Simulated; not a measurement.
# AlB2-type EuGe2

The computed numbers are results of PBE, scalar-relativistic (collinear spin) in a plane-wave PAW code at 420 eV, Γ-centred 10×10×8 mesh, 0.05 eV Gaussian smearing. The datasets are the program's generated set soft_2.

```cif
data_structure
_symmetry_space_group_name_H-M 'P 1'
_symmetry_Int_Tables_number 1
_cell_length_a 4.4149
_cell_length_b 4.4149
_cell_length_c 4.2170
_cell_angle_alpha 90.000
_cell_angle_beta 90.000
_cell_angle_gamma 120.000
_cell_volume 71.18
loop_
_atom_site_label
_atom_site_type_symbol
_atom_site_fract_x
_atom_site_fract_y
_atom_site_fract_z
_atom_site_occupancy
Eu1 Eu 0.00000 0.00000 0.00000 1
Ge1 Ge 0.33333 0.66667 0.50000 1
Ge2 Ge 0.66667 0.33333 0.50000 1
```

The start was a prototype's sites filled with these elements, not a measured cell.

Magnetic state: ferromagnetic, site spin moments Eu 6.73 μB.

The geometry was relaxed with PBE and stays fixed; the gap of the first row includes a band path, the others are on their meshes. A negative pressure means that the level wants a smaller cell.

```csv
level,k-mesh,gap (eV),P (GPa),largest spin moment (μB),f electrons (Löwdin),rough cost (core-min)
PBE,10×10×8,metal,0.0,6.73,6.79,–
r²SCAN,"10×10×8, 500 eV",metal,-0.9,6.79,6.83,1.7
```

(1) Give the gap, the largest spin moment and the pressure for LDA (10×10×8).

(2) Give the gap, the largest spin moment and the pressure for PBEsol (10×10×8).

Answers:

(1) Gap zero (metallic), pressure -5.0 GPa, largest spin moment 6.72 μB.

(2) Gap zero (metallic), pressure -3.1 GPa, largest spin moment 6.72 μB.

**Reading the ladder.**

To first order a pressure P at this geometry moves the equilibrium volume by ΔV/V ≈ P/B0, with B0 = 44 GPa from PBE's equation of state: r²SCAN −0.89/43.7 = −2.0 %, about 23.2 Å³/atom; PBEsol −3.10/43.7 = −7.1 %, about 22.0 Å³/atom; LDA −5.03/43.7 = −11.5 %, about 21.0 Å³/atom (from 23.73). These are estimates, not relaxations, and those over 6 % overshoot where the cell shrinks, since it stiffens.

The pressures rise from LDA over PBEsol to PBE. The gradient terms favour an uneven density and so weaken the binding; PBEsol's are smaller than PBE's, and LDA has none.

No row holds spin–orbit coupling, which matters for elements this heavy.

Without a U the 4f levels of Eu lie too near the Fermi level, so their share of the states there, and what hangs on it, is overstated. The run wasn't fully tested for a lower electronic state.

Levels after the first row that show no cost went on from its state.

Pressures are a third of the stress tensor's trace; costs are rough, on shared cores (Arm Neoverse V2).
